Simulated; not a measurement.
A free-standing MoSi2N4-type monolayer of MoGe2N4, relaxed with r2SCAN. The sheet's in-plane cell has a = 2.999 Å, b = 2.999 Å (γ = 120.0°), and its outermost atoms lie 7.32 Å apart along the normal. Mo is surrounded by 6 N at 2.11 Å; N is surrounded by 1 Ge at 1.85 Å and 3 Mo at 2.11 Å; Ge is surrounded by 4 N at 1.83–1.85 Å; N is surrounded by 3 Ge at 1.83 Å.

The axes x, y and z are those of this cell:
```
CELL_PARAMETERS angstrom
2.99877 0.00000 0.00000
-1.49939 2.59702 0.00000
0.00000 0.00000 38.90928
ATOMIC_POSITIONS crystal
Mo 0.00000 0.00000 0.33411
N 0.33333 0.66667 0.36526
N 0.33333 0.66667 0.30296
Ge 0.33333 0.66667 0.41292
Ge 0.33333 0.66667 0.25530
N 0.66667 0.33333 0.42819
N 0.66667 0.33333 0.24003
```
Two periodic directions, a and b.

Unstrained: PBE gives an indirect gap of 1.057 eV, from k = (-0.062, 0.016, 0) to K; the least direct gap is 1.689 eV at K. r2SCAN gives an indirect gap of 1.099 eV, from k = (-0.062, 0.016, 0) to K; the least direct gap is 1.781 eV at K. HSE06 gives an indirect gap of 1.441 eV, from Γ to K; the least direct gap is 2.061 eV at K. Meshes: PBE 12×12×1, r2SCAN 12×12×1, HSE06 6×6×1. Strains are changes of length per length. After each strain the atoms were relaxed again with r2SCAN in this cell and within any symmetry left, so distortions that break it or need a larger cell weren't tested; points keep the names that they have in the unstrained zone. No spin polarisation. The prototype was imposed, so other structures may be more stable.

Task: Estimate what in-plane biaxial +2.0 % does to the gap.

Result: PBE: the gap goes from 1.057 to 0.770 eV (-0.287 eV); the edges go from (-0.062, 0.016, 0) → K to Γ–K (0.12) → K. r2SCAN: the gap goes from 1.099 to 0.801 eV (-0.298 eV); the edges go from (-0.062, 0.016, 0) → K to Γ–K (0.12) → K. HSE06: the gap goes from 1.441 to 1.109 eV (-0.332 eV). The r2SCAN energy rises by 16.9 meV an atom.

Task: Estimate what in-plane biaxial +1.0 % does to the gap.

Result: PBE: the gap goes from 1.057 to 0.904 eV (-0.153 eV); the edges go from (-0.062, 0.016, 0) → K to Γ–K (0.11) → K. r2SCAN: the gap goes from 1.099 to 0.941 eV (-0.158 eV); the edges go from (-0.062, 0.016, 0) → K to Γ–K (0.11) → K. HSE06: the gap goes from 1.441 to 1.264 eV (-0.177 eV). The r2SCAN energy rises by 4.3 meV an atom.

Task: Estimate what in-plane biaxial -3.0 % does to the gap.

Result: PBE: the gap goes from 1.057 to 1.640 eV (+0.583 eV); the edges go from (-0.062, 0.016, 0) → K to (-0.047, 0.005, 0) → K. r2SCAN: the gap goes from 1.099 to 1.704 eV (+0.605 eV); the edges go from (-0.062, 0.016, 0) → K to Γ → K. HSE06: the gap goes from 1.441 to 2.114 eV (+0.673 eV). The r2SCAN energy rises by 42.0 meV an atom.

Task: Apply in-plane biaxial -2.0 %. How far does the gap move, against the unstrained cell?

Result: PBE: the gap goes from 1.057 to 1.423 eV (+0.366 eV); the edges go from (-0.062, 0.016, 0) → K to (-0.052, 0.016, 0) → K. r2SCAN: the gap goes from 1.099 to 1.479 eV (+0.380 eV); the edges go from (-0.062, 0.016, 0) → K to Γ → K. HSE06: the gap goes from 1.441 to 1.866 eV (+0.425 eV). The r2SCAN energy rises by 18.3 meV an atom.

Task: Apply in-plane biaxial +3.0 %. How far does the gap move, against the unstrained cell?

Result: PBE: the gap goes from 1.057 to 0.652 eV (-0.405 eV); the edges go from (-0.062, 0.016, 0) → K to (-0.089, 0.042, 0) → K. r2SCAN: the gap goes from 1.099 to 0.679 eV (-0.420 eV); the edges go from (-0.062, 0.016, 0) → K to (-0.089, 0.042, 0) → K. HSE06: the gap goes from 1.441 to 0.976 eV (-0.465 eV). The r2SCAN energy rises by 37.2 meV an atom.

Task: Apply in-plane biaxial -1.0 %. How far does the gap move, against the unstrained cell?

Result: PBE: the gap goes from 1.057 to 1.229 eV (+0.172 eV); the edges go from (-0.062, 0.016, 0) → K to Γ–K (0.09) → K. r2SCAN: the gap goes from 1.099 to 1.280 eV (+0.181 eV); the edges go from (-0.062, 0.016, 0) → K to Γ–K (0.09) → K. HSE06: the gap goes from 1.441 to 1.642 eV (+0.201 eV). The r2SCAN energy rises by 4.5 meV an atom.

Spin-orbit coupling is left out.

Where an edge lies off the special points, it is a point of the mesh or the k point where a search put PBE's edge or least direct gap, reused for the other functionals, whose own edges may lie a little apart.

Coordinates of k points refer to the reciprocal vectors of the primitive cell of the runs.

The meshes of the hybrids are coarse, so their gaps aren't converged to the digits shown.

For some runs the program warns that the potential is rough where the density is thin, which bears on empty states near the vacuum.

Wall times with 7 atoms in the input: PBE single point (7 runs), 9 to 11 s each on 2 threads; r2SCAN single point (7 runs), 19 to 24 s each on 2 threads; HSE06 single point (7 runs), 28 to 58 s each on one NVIDIA H100 GPU, with 2 threads. They ran on 2 threads of AMD EPYC 7R13 (Zen 3), plus one NVIDIA H100 GPU for 7 of the runs. Each time covers all that its run computed. The hosts were shared, and the program was a development build.
